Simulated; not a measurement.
## Two states of Cu$_{2}$Se$_{4}$O$_{9}$

```
CELL_PARAMETERS angstrom
0.00088 4.93936 -0.00152
6.28887 -2.46856 -0.00237
3.03765 0.00285 -7.50290
ATOMIC_POSITIONS crystal
Se 0.19266 0.27611 0.16638
Se 0.93305 0.72175 0.32961
Se 0.78453 0.71464 0.83232
Se 0.07312 0.27611 0.67743
Cu 0.49010 0.99375 0.50260
Cu 0.49842 0.01009 0.99677
O 0.88995 0.00081 0.24671
O 0.12157 0.00283 0.75333
O 0.14724 0.75377 0.15826
O 0.59486 0.75104 0.65948
O 0.85729 0.25290 0.84012
O 0.40063 0.25225 0.01245
O 0.15097 0.74681 0.48581
O 0.60565 0.75307 0.98886
O 0.87570 0.25380 0.51068
```

Method: PBE, with U_eff = 3.01 eV on Cu d (all-electron-ortho-atomic projectors); PAW, plane waves to 420 eV, 4×3×3 (shifted by 0, 0.5, 0 steps) mesh, fermi-dirac occupations (width 0.0144 eV), atoms fixed.

State A: Cu5 up, Cu6 up (collinear spin). State B: Cu5 up, Cu6 down (collinear spin).

Problem. Which state is lower, and how do they differ?

Solution. State B is lower by 1.9 meV an atom at zero smearing.

| state | free energy (meV/atom) | largest moment in a small sphere (μB) | net moment (μB/cell) | gap on mesh (eV) | pressure (GPa) | largest force (eV/Å) |
| --- | --- | --- | --- | --- | --- | --- |
| A | 1.9 | 0.57 | 2.00 | 0.30 | 3.4 | 2.41 |
| B | 0.0 | 0.55 | 0.00 | 0.25 | 3.3 | 2.39 |

Origin: a cell with a point defect, so it need not be a known compound. Caveats: an odd or shifted mesh can miss the band edges, so this level's true gap may be smaller; atoms or cell far from equilibrium.

Cost: two timed runs behind this (inputs of 15 atoms) took 2.7 min of wall time each, on 2 threads of Arm Neoverse V2. Launch command: `dft run input.yaml --threads 2 --pin off --max-ram 5120MiB --backend cpu --events-out ev --progress --plain --runs-dir out`. The hosts were shared, and the program was a development build.
